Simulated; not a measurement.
The elements of this relaxed trial crystal are hidden behind letters.

```
lattice vectors (Å)
  -1.5534    1.5534    6.1992
   1.5534   -1.5534    6.1992
   1.5534    1.5534   -6.1992
fractional positions
X 0.3326 0.3326 0.0000
X 0.6674 0.6674 0.0000
Z 0.0000 0.0000 0.0000
Q 0.1537 0.1537 0.0000
Q 0.8463 0.8463 0.0000
```

Computed with an electronic-structure code, DFT PBE, scalar-relativistic, plane waves, PAW. Plane waves to 420 eV, a 14×14×14 mesh through Γ for the 5-atom cell and 0.10 eV Gaussian smearing; no spin polarisation.

* Space group: I4/mmm (No. 139)
* Conventional cell: a = 3.107 Å, c = 12.398 Å
* Volume per atom: 11.97 Å³
* Density: 4.14 g/cm³
* Formation energy: −0.29 eV/atom
* Gap on the 14×14×14 mesh of the 5-atom cell: 0 eV (the bands overlap slightly)

Energies are uncorrected and count from the elements' standard states at the same level.

Task: X is an s-block element of period 3, Z is a p-block element of period 4 and Q is a p-block element of period 2. Which elements are they?

Result: X = Mg, Z = Ge, Q = N, so the formula is Mg2GeN2. Density times volume gives a mean mass of 4.14 × 11.97/1.6605 = 29.8 u per atom, and this set has 29.9 u. Mg has 5 N at 2.20–2.22 Å; Ge has 2 N at 1.91 Å; N has 1 Ge at 1.91 Å and 5 Mg at 2.20–2.22 Å. Other sets within the hints have nearly the same mass, so mass alone doesn't settle it; this one was computed.

The zero gap may come from the functional, which often closes small gaps. Symmetry constrained the relaxation, so the result can be a saddle point. Another cell of the same search, in R3m, lies 169 meV/atom lower, so this cell isn't the stable form at this level.

Time and hardware: 3 of the runs behind this (PBE cell relaxation; inputs of 5 atoms) needed 14 s to 3.3 min of wall time each, on one thread of Arm Neoverse V2. Launch command: `dft run input.yaml --threads 1 --pin off --max-ram 2560MiB --backend cpu --events-out ev --progress --plain --runs-dir out`. The hosts were shared, and the program was a development build.
